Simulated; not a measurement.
# Relaxing thallium (beta-Sn type)

Theory: DFT, LDA (PW92), plane waves (420 eV) with PAW, scalar-relativistic. The PAW files were generated under PBE, with cores re-solved for the functional.

k-point mesh 11×11×8, Fermi-Dirac smearing 0.1 eV, no spin polarisation. Cell and atoms relax.

Starting structure:

```yaml
crystal:
  lattice:
    - [-2.9984756505, 2.9984756505, 1.6371677052]
    - [2.9984756505, -2.9984756505, 1.6371677052]
    - [2.9984756505, 2.9984756505, -1.6371677052]
  atoms:
    - { symbol: Tl, position: [0.0, 0.0, 0.0] }
    - { symbol: Tl, position: [0.75, 0.25, 0.5] }
hamiltonian:
  xc: lda
  pseudopotentials:
    kind: paw
    paw:
      Tl: "pseudopotentials/Tl.paw"
basis:
  ecutwfc: 420
  fft_grid_basis: typed
kpoints:
  mp_grid: { grid: [11, 11, 8], shift: [0, 0, 0] }
magnetization:
  spin_polarized: false
scf:
  occupations: { method: fermi_dirac, width: 0.1 }
relax:
  max_steps: 60
  f_tol: 0.01
  cell: {}
```

Task: The pressure at the start is -0.9 GPa. By how much does the volume change?

Result: From 29.44 to 27.29 Å³ per atom, -7.3 %. The final cell has a = 3.209 Å, b = 11.150 Å, c = 3.400 Å, β = 116.17°.

The cell has left the beta-Sn structure type; it ends in C2/c.

Task: How much energy does the relaxation gain?

Result: 74.4 meV per atom.

The k-point mesh keeps fewer symmetry operations than the starting structure has, so the cell can leave it.

The run behind this (2 atoms in its input) took 2.2 min of wall time on 2 threads (processor not recorded). The program was a development build.
